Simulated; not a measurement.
## NaSr₂: competing structures

Method: DFT PBE, scalar-relativistic, plane waves, PAW. Settings: cutoff 420 eV, Γ-centred meshes spaced at most about 0.3 Å⁻¹, and about 0.25 Å⁻¹ or finer for metals (2π included), Gaussian smearing. No spin polarisation.

Energies over the elements count from the elements' standard structures at the same level, with no fitted energy shifts.

All energies are static (0 K, no zero-point motion). Larger cells and other orderings weren't all tried, so the list isn't exhaustive. For metals, differences of a few meV/atom aren't resolved.

Invented guesses were relaxed alike, and ends that match in structure were merged. ΔE counts from the first row. Coordination counts all near atoms (those within 1.25 times the shortest distance at each site; a plus sign parts nearer from farther groups; a slash parts the counts of unlike sites). The ends were matched against large subsets of the Crystallography Open Database and the Materials Project, so a missing match doesn't prove that a structure is unreported.

| # | reached from | type and space group | atoms | Å³/atom | coordination | ΔE (meV/atom) | gap on mesh (eV) | in databases |
| --- | --- | --- | --- | --- | --- | --- | --- | --- |
| 1 | CaC2 type (I4/mmm) | I4/mmm (No. 139) | 3 | 49.1 | Na 8+4, Sr 13 | 0 | 0.00 | no match |
| 2 | Er2In type (P6_3/mmc) | Ni2In, P6_3/mmc (No. 194) | 6 | 49.5 | Na 11, Sr 11/14 | 28 | 0.00 | no match |
| 3 | Nd2Y type (R-3m) | R-3m (No. 166) | 3 | 50.8 | Na 12, Sr 12 | 36 | 0.00 | no match |
| 4 | CdBr2 type (P6_3mc) | P6_3mc (No. 186) | 6 | 50.8 | Na 12, Sr 12 | 37 | 0.00 | no match |
| 5 | random cell | P-3m1 (No. 164) | 3 | 50.6 | Na 12, Sr 12 | 38 | 0.00 | no match |
| 6 | MgIn2 type (P-62m) | P-62m (No. 189) | 6 | 50.6 | Na 12, Sr 12 | 44 | 0.00 | no match |
| 7 | random cell | fluorite, Fm-3m (No. 225) | 3 | 55.8 | Na 8, Sr 4+6 | 217 | 0.00 | no match |

The lowest: Space group I4/mmm (No. 139), tetragonal, a = 4.415 Å, c = 15.106 Å. Na is surrounded by 8 Sr at 3.90 Å and 4 Na at 4.41 Å; Sr is surrounded by 4 Na at 3.90 Å and 9 Sr at 4.25–4.67 Å. Its energy over the elements is +0.01 eV/atom. The formation energy is too near zero to say whether this cell lies below the elements. An observed structure of this formula, if there is one, may be missing.

```
Na Sr
1.0
    -2.20745    2.20745    7.55286
     2.20745   -2.20745    7.55286
     2.20745    2.20745   -7.55286
Na Sr
1 2
Cartesian
  0.0000 0.0000 0.0000
  0.0000 0.0000 9.8856
  0.0000 0.0000 5.2201
```

The second: Space group P6_3/mmc (No. 194), hexagonal, a = 6.551 Å, c = 7.992 Å. Na is surrounded by 5 Sr at 3.78–4.00 Å and 6 Sr at 4.28 Å; Sr on a site of symmetry -6m2 is surrounded by 5 Na at 3.78–4.00 Å and 6 Sr at 4.28 Å; around Sr on a site of symmetry -3m lie 2 Sr at 4.00 Å, 6 Na at 4.28 Å and 6 Sr at 4.28 Å. Counting all near atoms, the first has Na 8+4, Sr 13 and the second has Na 11, Sr 11/14. Cells relaxed within their symmetry can be saddle points. Some types were kept out of the candidates beforehand, so the set may lack a known form.
